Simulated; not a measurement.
Level: HSE06, no spin polarisation; 420 eV; 3×3×3 Γ-centred mesh; fermi-dirac occupations (width 0.0165 eV); the program, fixed geometry.

Computed maps in the lattice plane spanned by a (left to right, 5.06 Å, 15 points from zero) and b (bottom to top, 5.06 Å, 15 points from zero), 120° apart, at height 0.751 along c. The fields are smooth PAW ones with compensation charges, not the true ones near nuclei.

Valence density. Digits on a logarithmic scale: 0 up to 0.03 e/Å³, each further digit a factor of 1.6, 9 from 1.3 e/Å³ up:
```
468974224677654
345531148998642
122101489999521
111002699997410
333113799985212
764213689753346
985213455543589
995202344445899
973112344446999
853234444447999
543467754347897
545899863235665
558999952123455
579999731123556
579998411345555
```

ELF. Ten even steps from '0' (0.01) to '9' (0.84):
```
179995003676210
147630059998400
000000499688400
000001897598200
232003898993000
886002799720027
997001442000289
995000000001897
982000000105975
820012100018988
200268620027887
112899940013431
228868940000112
159669820000123
179999400111111
```

Question: The cell is CdPtF₆. Which atoms lie within 0.2 Å of this plane, and where (fractions of a and b)?

Answer: F at (0.25, 0.08), F at (0.92, 0.42), F at (0.58, 0.75). The whole cell:
```
CELL_PARAMETERS angstrom
5.06309 0.00000 0.00000
-2.53154 4.38476 0.00000
-2.53154 1.46159 4.78070
ATOMIC_POSITIONS crystal
F 0.25000 0.08300 0.75100
F 0.91700 0.41600 0.75100
F 0.58400 0.75000 0.75100
F 0.75000 0.91700 0.24900
F 0.08300 0.58400 0.24900
F 0.41600 0.25000 0.24900
Cd 0.50000 0.50000 0.50000
Pt 0.00000 0.00000 0.00000
```

Origin: a known structure type with other elements, at an estimated volume, so it need not be a known compound. Caveats: hybrid functional on a coarse k mesh; atoms or cell far from equilibrium.

The run behind this (8 atoms in its input) took 37 s of wall time on 2 threads (processor not recorded). The program was a development build.
